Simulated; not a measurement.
## Levels of theory on YSi₂ (AlB2-type start)

The compound was started in one structure type and brought to zero pressure at each level (plane-wave PAW code unnamed, Gaussian smearing of 0.05 eV, scalar-relativistic unless SOC, spin–orbit coupling, is named).

Whether the compound forms in this structure isn't claimed.

The cell at PBEsol (neighbours within 15 % of each site's shortest distance, so a longer bond may be listed from one end only): Symmetry: P6/mmm, No. 191, hexagonal system. Conventional cell: a = 4.075 Å, b = 4.075 Å, c = 3.883 Å, α = 90.00°, β = 90.00°, γ = 120.00°. Y (site symmetry 6/mmm) is surrounded by 12 Si at 3.05 Å. Around Si (site symmetry -6m2) lie 3 Si at 2.35 Å.

| level | cutoff (eV) | k-mesh | final group | a (Å) | c (Å) | V (Å³/atom) | gap (eV) | B0 (GPa) | E_f (eV/atom) |
| --- | --- | --- | --- | --- | --- | --- | --- | --- | --- |
| PBEsol | 420 | 10×10×8 | P6/mmm | 4.075 | 3.883 | 18.61 | metal | 93 | -0.62 |
| PBE | 420 | 10×10×8 | P6/mmm | 4.106 | 3.955 | 19.25 | metal | 83 | -0.53 |

Volumes against PBE: PBEsol −3.3 %. PBEsol < PBE is the usual order of volumes: a stronger gradient correction lowers the energy of inhomogeneous, expanded densities and so lengthens the bonds (here 1.1 % in length from PBEsol to PBE, a third of the change in volume). Of these two, the larger cell is the softer: stretching the PBEsol crystal to the PBE volume along its own (Murnaghan) curve would take its modulus to B0 (V0/V)^B0′ = 93 × (18.61/19.25)^4.6 = 80 GPa, against 83 GPa found, so volume alone would soften it more than is found. The formation energy spans 0.09 eV/atom over the functionals (PBEsol lowest, PBE highest); the spread holds the functional's effect on the elements as well as on the compound.

The PAW datasets were made for PBE. E_f is the formation energy from the elements run alike, at 0 K, without zero-point energy; it is good to about 0.01 eV/atom as a calculation.

All runs used the PAW datasets of the set soft_2.

Wall times with 3 atoms in the input, where recorded: PBEsol fixed-volume relaxation (4 runs), 5.1 to 6.6 s each on 4 threads; PBE fixed-volume relaxation (7 runs), 5 to 6.5 s each on 2 threads; PBEsol single point, 7.4 s on 4 threads; PBE single point, 14 s on 2 threads. They ran on Arm Neoverse V1 (where recorded). Launch command of the longest: `dft run input.yaml --threads 2 --pin off --max-ram 2662MiB --backend cpu --events-out ev --progress --plain --runs-dir out`. Each time covers all that its run computed. Some hosts were shared, so the times are rough. The program was a development build.
